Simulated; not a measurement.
Level of theory: DFT PBE, scalar-relativistic, plane waves, PAW. All cells share a 420 eV cutoff and Γ-centred k meshes spaced at most about 0.3 Å⁻¹ (about 0.25 or finer for metals, 2π included). No spin polarisation.

Each guess is relaxed in cell and atoms at zero pressure, on a coarse mesh first where it starts far from rest and then on a converged one. The steps can't lower the symmetry of the start, but it can rise. Energies are static (0 K, no zero-point motion).

Two unrelaxed guesses for Al2H3:

Guess 1.

```
CELL_PARAMETERS angstrom
4.65447 0.00000 0.00000
0.00000 4.65447 0.00000
0.00000 0.00000 2.94018
ATOMIC_POSITIONS crystal
Al 0.00000 0.50000 0.00000
Al 0.50000 0.00000 0.00000
H 0.50000 0.50000 0.19884
H 0.50000 0.50000 0.80116
H 0.00000 0.00000 0.50000
```

Guess 2.

```
CELL_PARAMETERS angstrom
2.14758 1.23991 4.03242
-2.14758 1.23991 4.03242
0.00000 -2.47982 4.03242
ATOMIC_POSITIONS crystal
Al 0.31502 0.31502 0.31502
Al 0.68498 0.68498 0.68498
H 0.50000 0.50000 0.00000
H 0.00000 0.50000 0.50000
H 0.50000 0.00000 0.50000
```

Question: Where do they end, and which end is lower?

Answer: Guess 2 ends lower, by 0.31 eV/atom. Guess 1: P4/mmm at 12.7 Å³/atom → P4/mmm at 9.9 Å³/atom; Guess 2: R-3m at 12.9 Å³/atom → R-3m at 13.2 Å³/atom. Counting H atoms around Al (those within 1.25 times the shortest such distance or 1.15 times the sum of covalent radii; a plus sign parts nearer from farther groups; the shortest distance is added where it is long for a bond), the end of guess 1 has Al 4+4+4 from 2.3 Å and the end of guess 2 has Al 3. The end of guess 1 holds H–H pairs (shortest 0.88 Å); in the end of guess 2 the shortest H–H distance is 2.20 Å. End of guess 1. Conventional cell: a = 3.983 Å, c = 3.124 Å. Around Al lie 4 H at 2.29 Å, 4 H at 2.53 Å, 4 Al at 2.82 Å and 4 H at 2.82 Å; around H on a site of symmetry 4mm lie 1 H at 0.88 Å, 1 H at 2.24 Å, 4 Al at 2.29 Å, 4 Al at 2.82 Å and 4 H at 2.85 Å; H on a site of symmetry 4/mmm is surrounded by 8 Al at 2.53 Å and 8 H at 2.85 Å (long contacts). End of guess 2. Conventional cell: a = 4.402 Å, c = 11.841 Å. Al has 3 H at 1.69 Å; H has 2 Al at 1.69 Å and 4 H at 2.20 Å.

Ends held by symmetry can be saddle points. Neither end is the lowest form computed: that has space group Cm (No. 8) and lies 121 meV/atom below the better end. Even the lowest of the cells shown lies +0.29 eV/atom against the elements. Weakly bound directions are ill-defined at this level, which has no dispersion term (R-3m), and this can change margins and order among such cells. With hydrogen, zero-point motion can shift such differences by 10 meV/atom or more. Some types were kept out of the candidates beforehand, so the set may lack a known form.
